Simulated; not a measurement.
## Si started on a Sn site in rutile SnO2, 72 atoms, charge 0

All numbers come from an electronic-structure code (PAW, plane waves, no spin–orbit coupling) at the single k point (¼, ¼, ¼) without its symmetry partners. The atoms were relaxed with PBEsol in a fixed cell; other functionals are single points on those atoms unless said otherwise. The valence top and gap of the host come from its small cell on a dense mesh, with the band extrema sought between the mesh points, lined up by the mean potential, PBEsol gap 0.92 eV, HSE06 gap 2.75 eV.

Cell: a = 9.538 Å, b = 9.538 Å, c = 9.636 Å, α = 90.00°, β = 90.00°, γ = 90.00°.

Nearest atoms after relaxation, from the placed atom (for vacancies from the middle of the vacant sites): O at 1.85 Å, O at 1.85 Å, O at 1.85 Å, O at 1.85 Å, O at 1.89 Å, O at 1.89 Å, Sn at 3.15 Å, Sn at 3.15 Å.

Chemical potentials μ are those of reference phases of the elements at zero temperature by the same functional (the usual solids, diamond for C, grey Sn, and the molecules H2, N2, O2, F2, Cl2, Br2 and S8).

```csv
functional,E(defect) − E(host) − Σ nμ + q·E_VBM (eV),monopole (eV),alignment (eV),formation energy at E_F = VBM (eV),moment (μB),"wall time, shared host"
PBEsol,-1.77,0.00,0.00,-1.77,0 (no spin),2.7 min on 7 threads of Neoverse-V2 (relaxation)
HSE06,-1.43,0.00,0.00,-1.43,0 (no spin),9.9 min on 7 threads of Neoverse-V2
```

HSE06 one-electron levels near the gap (the ten most localised at most), from the host's valence top:

| level (eV) | spin | filling | atoms sharing it | element of the atom with most weight |
| --- | --- | --- | --- | --- |
| -0.05 | both | 2.00 | 12.8 | O |

All elements are taken at their own reference at once; growth conditions shift these energies, within the limits that competing phases set.

One k point and a cell of this size can leave errors of several tenths of an eV in such numbers.
